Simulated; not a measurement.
Equation of state of bismuth, fcc

Method: DFT, BLYP, plane waves (420 eV) with PAW, scalar-relativistic. (PAW data from PBE, frozen cores regenerated.)

The cell is scaled uniformly from the relaxed one, with fractional coordinates and shape fixed. Energies are extrapolated to zero smearing, pressures are those at the given smearing. Magnetic state: spin not included.

```json
{"V (Å³/atom)": "30.451", "E − E₀ (meV/atom)": "71.9", "P (GPa)": "6.71"}
{"V (Å³/atom)": "31.835", "E − E₀ (meV/atom)": "27.6", "P (GPa)": "3.85"}
{"V (Å³/atom)": "33.219", "E − E₀ (meV/atom)": "5.3", "P (GPa)": "1.61"}
{"V (Å³/atom)": "34.604", "E − E₀ (meV/atom)": "0.2", "P (GPa)": "-0.16"}
{"V (Å³/atom)": "35.988", "E − E₀ (meV/atom)": "8.7", "P (GPa)": "-1.57"}
{"V (Å³/atom)": "37.372", "E − E₀ (meV/atom)": "27.9", "P (GPa)": "-2.68"}
{"V (Å³/atom)": "38.756", "E − E₀ (meV/atom)": "55.6", "P (GPa)": "-3.57"}
```

(1) Fit a third-order Birch-Murnaghan equation.

Answers

(1) V₀ = 34.38 Å³/atom, B₀ = 40 GPa, B₀′ = 4.9.

Run times: 7 timed runs behind this (BLYP equation of state) needed 0.77 to 1 s of wall time each (median 0.96 s), on 2 threads of Arm Neoverse V2. The hosts were shared, so the times are rough. The program was a development build.
